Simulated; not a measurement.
Al3Ga2Sb5 (I-4m2) at 2 levels of theory

One geometry, relaxed with PBE; plane waves with PAW potentials, scalar-relativistic. No spin polarisation. Gaps are the least over mesh and band path; pressure is positive in compression.

```
Al Ga Sb
1.0
    -2.19956    2.19956   15.54836
     2.19956   -2.19956   15.54836
     2.19956    2.19956  -15.54836
Al Ga Sb
3 2 5
Direct
  0.14979 0.64979 0.50000
  0.75000 0.25000 0.50000
  0.35021 0.85021 0.50000
  0.54981 0.04981 0.50000
  0.95019 0.45019 0.50000
  0.90018 0.90018 0.00000
  0.50000 0.50000 0.00000
  0.09982 0.09982 0.00000
  0.69990 0.69990 0.00000
  0.30010 0.30010 0.00000
```

```
level  cutoff (eV)    k mesh  gap (eV)  pressure (GPa)
  PBE          420  12×12×12      0.56             0.0
```

Q: What comes out on the same cell with r2SCAN?

A:
```json
{"level": "r2SCAN", "cutoff (eV)": "500", "k mesh": "12×12×12", "gap (eV)": "0.99", "pressure (GPa)": "-1.5"}
```

Spin-orbit coupling matters for the bands of heavy elements and is left out.

The structure comes from a generated guess; another structure or a mixture of phases may lie lower.

Wall times with 10 atoms in the input, where recorded: PBE cell relaxation, 3.9 min; PBE single point, 6.1 min; r2SCAN single point, 9.5 min. They ran on 4 threads of Intel Xeon at 2.8 GHz (Skylake/Cascade Lake). This isn't a like-for-like benchmark. The hosts were shared, and the program was a development build.
